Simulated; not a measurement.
Input and command of a calculation (plane waves; scalar-relativistic PAW potentials unless the input names others):

```yaml
crystal:
  lattice:
    - [3.3229940954, 0.0, 0.0]
    - [-1.6614970477, 2.8777973032, 0.0]
    - [0.0, 0.0, 36.3204341352]
  atoms:
    - { symbol: Ta, position: [0.3333333333, 0.6666666667, 0.500234903] }
    - { symbol: Ta, position: [0.6666666667, 0.3333333333, 0.4358772556] }
    - { symbol: C, position: [0.0, 0.0, 0.4680560793] }
    - { symbol: S, position: [0.6666666667, 0.3333333333, 0.5442759829] }
    - { symbol: S, position: [0.3333333333, 0.6666666667, 0.3918361757] }
  periodic: [true, true, false]
basis:
  ecutwfc: 420
kpoints:
  mp_grid: { grid: [12, 12, 1] }
hamiltonian:
  xc: gga
  dispersion: d3bj
scf:
  occupations: { method: gaussian, width: 0.1 }
  max_iter: 80
output:
  forces: true
  eigenvalues: true
  stress: true
```

```bash
dft run input.yaml --threads 1 --pin off --max-ram 3072MiB --backend cpu --events-out ev --progress --plain --runs-dir out
```

Task: What will the program do with this input?

Result: The program refuses it, because of an unknown functional (hamiltonian.xc: "pbe" → "gga"). With the sound run's settings it is accepted.

Abridged log:
```
Error: YAML parse error: error: line 18 column 7: hamiltonian.xc: unknown variant `gga`, expected one of `lda`, `lda-pw`, `pw92`, `pbe`, `pbesol`, `rpbe`, `revpbe`, `blyp`, `pbe0`, `revpbe0`, `b3lyp`, `b3lyp5`, `hse06`, `wpbeh`, `hiss`, `lc_wpbe`, `cam_b3lyp`, `hf`, `r2scan`, `r2scanh`, `r2scan0`, `r2scan50`
  --> <input>:18:7
   |
16 |   mp_grid: { grid: [12, 12, 1] }
17 | hamiltonian:
18 |   xc: gga
   |       ^ hamiltonian.xc: unknown variant `gga`, expected one of `lda`, `lda-pw`, `pw92`, `pbe`, `pbesol`, `rpbe`, `revpbe`, `blyp`, `pbe0`, `revpbe0`, `b3lyp`, `b3lyp5`, `hse06`, `wpbeh`, `hiss`, `lc_wpbe`, `cam_b3lyp`, `hf`, `r2scan`, `r2scanh`, `r2scan0`, `r2scan50`
19 |   dispersion: d3bj
20 | scf:
   |
```